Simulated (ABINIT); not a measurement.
# CrN (Pm-3m) in ABINIT: reference runs

Reference runs on CrN: the cell as given.

Program: ABINIT 10.8.3 (patched build). These are calculated values, not measurements. Logs are shortened: lines on timing, memory, paths and dates and some standing lists are left out, and cuts for length are marked. The log counts tension as positive stress, the text compression.

### Step 1. The crystal as given

It takes space group Pm-3m (No. 221, cubic). The conventional cell has a = 2.509 Å, b = 2.509 Å, c = 2.509 Å, α = 90.00°, β = 90.00°, γ = 90.00°. Cr (site symmetry m-3m) has 8 N at 2.17 Å as nearest neighbours. N (site symmetry m-3m) has 8 Cr at 2.17 Å as nearest neighbours.

The cell was built by a generator and needn't be a form met in nature.

### Step 2. Single point, PBE, collinear spin, ferromagnetic start

The input, run.abi:

```
# Pseudopotentials
pp_dirpath "./"
pseudos "Cr.GGA_PBE-JTH.xml, N.GGA_PBE-JTH.xml"

# Structure
acell 3*1.0 Angstrom
rprim
     2.5086900000     0.0000000000     0.0000000000
     0.0000000000     2.5086900000     0.0000000000
     0.0000000000     0.0000000000     2.5086900000
ntypat 2
znucl 24 7
natom 2
typat 1 2
xred
     0.5000000000     0.5000000000     0.5000000000
     0.0000000000     0.0000000000     0.0000000000

# Plane-wave basis
ecut 26.0
pawecutdg 48.0
pawxcdev 0

# k points
kptopt 1
ngkpt 11 11 11
nshiftk 1
shiftk 0.0 0.0 0.0

# Exchange and correlation
ixc 11

# Bands and occupations
nband 15
occopt 3
tsmear 0.05 eV

# Spin
nsppol 2
spinat
     0.0000000000     0.0000000000     3.0000000000
     0.0000000000     0.0000000000     0.0000000000

# SCF cycle
nstep 100
tolvrs 1.0e-9

# Output
iomode 3
prtwf 0
prtden 0
prteig 0
prtebands 0
enunit 2
```

Potentials or basis: JTH PAW PBE v2.0.

Started as:

```sh
> abinit run.abi > log 2>&1
```

run.abo:

```text
.Version 10.8.3 of ABINIT
 Symmetries : space group Pm -3 m (#221); Bravais cP (primitive cubic)
================================================================================
 Values of the parameters that define the memory need of the present run
     intxc =       0    ionmov =       0      iscf =      17    lmnmax =      18
     lnmax =       6     mgfft =      24  mpssoang =       3    mqgrid =    3001
     natom =       2  nloc_mem =       2    nspden =       2   nspinor =       1
    nsppol =       2      nsym =      48    n1xccc =       1    ntypat =       2
    occopt =       3   xclevel =       2
       mpw =         693          nfft =       13824          nkpt =          56
 PAW method is used; the additional fine FFT grid is defined by:
   mgfftf=        30    nfftf =     27000
================================================================================
================================================================================

--------------------------------------------------------------------------------
------------- Echo of variables that govern the present computation ------------
--------------------------------------------------------------------------------
 -outvars: echo values of preprocessed input variables --------
            acell      1.8897261259E+00  1.8897261259E+00  1.8897261259E+00 Bohr
              amu      5.19961000E+01  1.40067400E+01
             ecut      2.60000000E+01 Hartree
           enunit           2
                       outvar_i_n : Printing only first  50 k-points.
              ixc          11
                       outvar_i_n : Printing only first  50 k-points.
         kptrlatt       11    0    0      0   11    0      0    0   11
          kptrlen      5.21481074E+01
            natom           2
            nband          15
            ngfft          24      24      24
          ngfftdg          30      30      30
             nkpt          56
           nspden           2
           nsppol           2
            nstep         100
             nsym          48
           ntypat           2
                       prtocc : prtvol=0, do not print more k-points.
                       1.000000  1.000000  1.000000  1.000000  1.000000  1.000000
                       1.000000  1.000000  1.000000  1.000000  0.000000  0.000000
                       0.000000  0.000000  0.000000
                       1.000000  1.000000  1.000000  1.000000  1.000000  1.000000
                       1.000000  1.000000  1.000000  1.000000  0.000000  0.000000
                       0.000000  0.000000  0.000000
                       1.000000  1.000000  1.000000  1.000000  1.000000  1.000000
                       1.000000  1.000000  1.000000  1.000000  0.000000  0.000000
                       0.000000  0.000000  0.000000
                       1.000000  1.000000  1.000000  1.000000  1.000000  1.000000
                       1.000000  1.000000  1.000000  1.000000  0.000000  0.000000
                       0.000000  0.000000  0.000000
                       1.000000  1.000000  1.000000  1.000000  1.000000  1.000000
                       1.000000  1.000000  1.000000  1.000000  0.000000  0.000000
                       0.000000  0.000000  0.000000
                       1.000000  1.000000  1.000000  1.000000  1.000000  1.000000
                       1.000000  1.000000  1.000000  1.000000  0.000000  0.000000
[... 118 lines left out ...]
                       1.000000  1.000000  1.000000  1.000000  1.000000  1.000000
                       1.000000  1.000000  1.000000  0.000000  0.000000  0.000000
                       0.000000  0.000000  0.000000
                       1.000000  1.000000  1.000000  1.000000  1.000000  1.000000
                       1.000000  1.000000  1.000000  0.000000  0.000000  0.000000
                       0.000000  0.000000  0.000000
                       1.000000  1.000000  1.000000  1.000000  1.000000  1.000000
                       1.000000  1.000000  1.000000  0.000000  0.000000  0.000000
                       0.000000  0.000000  0.000000
                       1.000000  1.000000  1.000000  1.000000  1.000000  1.000000
                       1.000000  1.000000  1.000000  0.000000  0.000000  0.000000
                       0.000000  0.000000  0.000000
                       1.000000  1.000000  1.000000  1.000000  1.000000  1.000000
                       1.000000  1.000000  1.000000  0.000000  0.000000  0.000000
                       0.000000  0.000000  0.000000
                       prtocc : prtvol=0, do not print more k-points.
           occopt           3
        pawecutdg      4.80000000E+01 Hartree
         pawxcdev           0
           prtden           0
        prtebands           0
           prteig           0
            prtwf           0
            rprim      2.5086900000E+00  0.0000000000E+00  0.0000000000E+00
                       0.0000000000E+00  2.5086900000E+00  0.0000000000E+00
                       0.0000000000E+00  0.0000000000E+00  2.5086900000E+00
          spgroup         221
           spinat      0.0000000000E+00  0.0000000000E+00  3.0000000000E+00
                       0.0000000000E+00  0.0000000000E+00  0.0000000000E+00
[... 146 lines left out ...]
 ------------------------------------------------------------------------------------------------------------
  Sum:                 7.790963     6.946612     14.737576     0.844351
 Total magnetization (from the atomic spheres):                0.844351
 Total magnetization (exact up - dn):                          0.861638

================================================================================

 ----iterations are completed or convergence reached----

 Mean square residual over all n,k,spin=   99.785E-08; max=  22.983E-05
 reduced coordinates (array xred) for    2 atoms
       0.500000000000      0.500000000000      0.500000000000
       0.000000000000      0.000000000000      0.000000000000
 rms dE/dt=  0.0000E+00; max dE/dt=  0.0000E+00; dE/dt below (all hartree)
    1       0.000000000000      0.000000000000      0.000000000000
    2       0.000000000000      0.000000000000      0.000000000000

 cartesian coordinates (angstrom) at end:
    1      1.25434500000000     1.25434500000000     1.25434500000000
    2      0.00000000000000     0.00000000000000     0.00000000000000

 cartesian forces (hartree/bohr) at end:
    1     -0.00000000000000    -0.00000000000000    -0.00000000000000
    2     -0.00000000000000    -0.00000000000000    -0.00000000000000
 frms,max,avg= 0.0000000E+00 0.0000000E+00   0.000E+00  0.000E+00  0.000E+00 h/b

 cartesian forces (eV/Angstrom) at end:
    1     -0.00000000000000    -0.00000000000000    -0.00000000000000
    2     -0.00000000000000    -0.00000000000000    -0.00000000000000
 frms,max,avg= 0.0000000E+00 0.0000000E+00   0.000E+00  0.000E+00  0.000E+00 e/A
 length scales=  1.889726125908  1.889726125908  1.889726125908 bohr
              =  1.000000000000  1.000000000000  1.000000000000 angstroms
 Fermi (or HOMO) energy (hartree) =   0.45991   Average Vxc (hartree)=  -0.51097
 Magnetization (Bohr magneton)=  8.61634675E-01
 Total spin up =  9.93081734E+00   Total spin down =  9.06918266E+00
 Eigenvalues (hartree) for nkpt=  56  k points, SPIN UP:
 kpt#   1, nband= 15, wtk=  0.00075, kpt=  0.0000  0.0000  0.0000 (reduced coord)
  -2.22060   -1.15548   -1.15548   -1.15548   -0.21634    0.31628    0.31628    0.41301
   0.41301    0.41301    0.47238    0.47238    0.47238    0.71545    1.07913
      occupation numbers for kpt#   1
   1.00000    1.00000    1.00000    1.00000    1.00000    1.00000    1.00000    1.00000
   1.00000    1.00000    0.00113    0.00113    0.00113    0.00000    0.00000
 prteigrs : prtvol=0 or 1, do not print more k-points.

 Eigenvalues (hartree) for nkpt=  56  k points, SPIN DOWN:
 kpt#   1, nband= 15, wtk=  0.00075, kpt=  0.0000  0.0000  0.0000 (reduced coord)
  -2.18231   -1.11750   -1.11750   -1.11750   -0.21934    0.33594    0.33594    0.40638
   0.40638    0.40638    0.51656    0.51656    0.51656    0.72173    1.08595
      occupation numbers for kpt#   1
   1.00000    1.00000    1.00000    1.00000    1.00000    1.00000    1.00000    1.00000
   1.00000    1.00000    0.00000    0.00000    0.00000    0.00000    0.00000
 prteigrs : prtvol=0 or 1, do not print more k-points.

 Fermi (or HOMO) energy (eV) =  12.51487   Average Vxc (eV)= -13.90409
 Eigenvalues (   eV  ) for nkpt=  56  k points, SPIN UP:
 kpt#   1, nband= 15, wtk=  0.00075, kpt=  0.0000  0.0000  0.0000 (reduced coord)
 -60.42559  -31.44232  -31.44232  -31.44232   -5.88692    8.60641    8.60641   11.23858
  11.23858   11.23858   12.85406   12.85406   12.85406   19.46843   29.36465
 prteigrs : prtvol=0 or 1, do not print more k-points.

 Eigenvalues (   eV  ) for nkpt=  56  k points, SPIN DOWN:
 kpt#   1, nband= 15, wtk=  0.00075, kpt=  0.0000  0.0000  0.0000 (reduced coord)
 -59.38367  -30.40870  -30.40870  -30.40870   -5.96862    9.14137    9.14137   11.05822
  11.05822   11.05822   14.05635   14.05635   14.05635   19.63937   29.55020
 prteigrs : prtvol=0 or 1, do not print more k-points.

--- !EnergyTerms
iteration_state     : {dtset: 1, }
comment             : Components of total free energy in Hartree
kinetic             :  2.09253883478257E+01
hartree             :  1.66196023670577E+01
xc                  : -7.32341130855792E+00
Ewald energy        : -7.79745610589204E+01
psp_core            :  5.36880991988443E+00
local_psp           : -5.09120248371677E+01
PAW spherical_terms : -4.13903175992978E+00
internal            : -9.74352283298079E+01
'-kT*entropy'       : -3.77785360849060E-04
total_energy        : -9.74356061151688E+01
total_energy_eV     : -2.65135791211113E+03
...

--- !EnergyTermsDC
iteration_state     : {dtset: 1, }
comment             : '"Double-counting" decomposition of free energy'
band_energy         : -8.64349382169087E+00
Ewald energy        : -7.79745610589204E+01
psp_core            :  5.36880991988443E+00
xc_dc               : -1.47318154261729E+01
PAW spherical_terms : -1.45417380929464E+00
internal            : -9.74352341961944E+01
'-kT*entropy'       : -3.77785360849060E-04
total_energy_dc     : -9.74356119815553E+01
total_energy_dc_eV  : -2.65135807174363E+03
...

--- !EnergyTermsWithPAWCore
iteration_state     : {dtset: 1, }
comment             : 'Components of total free energy, including PAW core contributions'
Total energy        : -1.10562368060193E+03
Total energy DC     : -1.10562368646832E+03
Total energy (eV)   : -3.00855530155622E+04
Total energy DC (eV): -3.00855531751947E+04
...

 Cartesian components of stress tensor (hartree/bohr^3)
  sigma(1 1)=  1.56911340E-05  sigma(3 2)=  0.00000000E+00
  sigma(2 2)=  1.56911340E-05  sigma(3 1)=  0.00000000E+00
  sigma(3 3)=  1.56911340E-05  sigma(2 1)=  0.00000000E+00

-Cartesian components of stress tensor (GPa)         [Pressure= -4.6165E-01 GPa]
- sigma(1 1)=  4.61649102E-01  sigma(3 2)=  0.00000000E+00
- sigma(2 2)=  4.61649102E-01  sigma(3 1)=  0.00000000E+00
- sigma(3 3)=  4.61649102E-01  sigma(2 1)=  0.00000000E+00

== END DATASET(S) ==============================================================
================================================================================

 -outvars: echo values of variables after computation  --------
            acell      1.8897261259E+00  1.8897261259E+00  1.8897261259E+00 Bohr
           etotal     -9.7435611982E+01
            fcart     -0.0000000000E+00 -0.0000000000E+00 -0.0000000000E+00
                      -0.0000000000E+00 -0.0000000000E+00 -0.0000000000E+00
            rprim      2.5086900000E+00  0.0000000000E+00  0.0000000000E+00
                       0.0000000000E+00  2.5086900000E+00  0.0000000000E+00
                       0.0000000000E+00  0.0000000000E+00  2.5086900000E+00
           strten      1.5691134046E-05  1.5691134046E-05  1.5691134046E-05
                       0.0000000000E+00  0.0000000000E+00  0.0000000000E+00
           xangst      1.2543450000E+00  1.2543450000E+00  1.2543450000E+00
                       0.0000000000E+00  0.0000000000E+00  0.0000000000E+00
             xred      5.0000000000E-01  5.0000000000E-01  5.0000000000E-01
                       0.0000000000E+00  0.0000000000E+00  0.0000000000E+00
 Calculation completed.
```

Run time: 60 s. Hardware: 1 thread of Arm Neoverse V1, shared host; peak memory 0.13 GiB.

Results:

| Quantity | Value |
| --- | --- |
| Free energy | -2651.3581 eV |
| Pressure | -0.5 GPa |
| Band gap on the k mesh | none (metal or under the smearing width) |
| Net moment | 0.86 μB per cell |
| Site moments | Cr +0.93; N -0.09 μB |
| Valence electrons inside the program's atomic spheres | Cr 12.20; N 2.53 |

Levels at points of the mesh, in eV from the Fermi level:
Spin up:
```csv
k point,band 8,band 9,band 10,band 11,band 12,band 13
"(0.00, 0.00, 0.00)",-1.28,-1.28,-1.28,0.34,0.34,0.34
```
Spin down:
| k point | band 5 | band 6 | band 7 | band 8 | band 9 | band 10 | band 11 | band 12 | band 13 | band 14 |
| --- | --- | --- | --- | --- | --- | --- | --- | --- | --- | --- |
| (0.00, 0.00, 0.00) | -18.48 | -3.37 | -3.37 | -1.46 | -1.46 | -1.46 | 1.54 | 1.54 | 1.54 | 7.12 |

Caveat: a cell with one magnetic atom can't hold antiferromagnetic order, which such compounds often take.
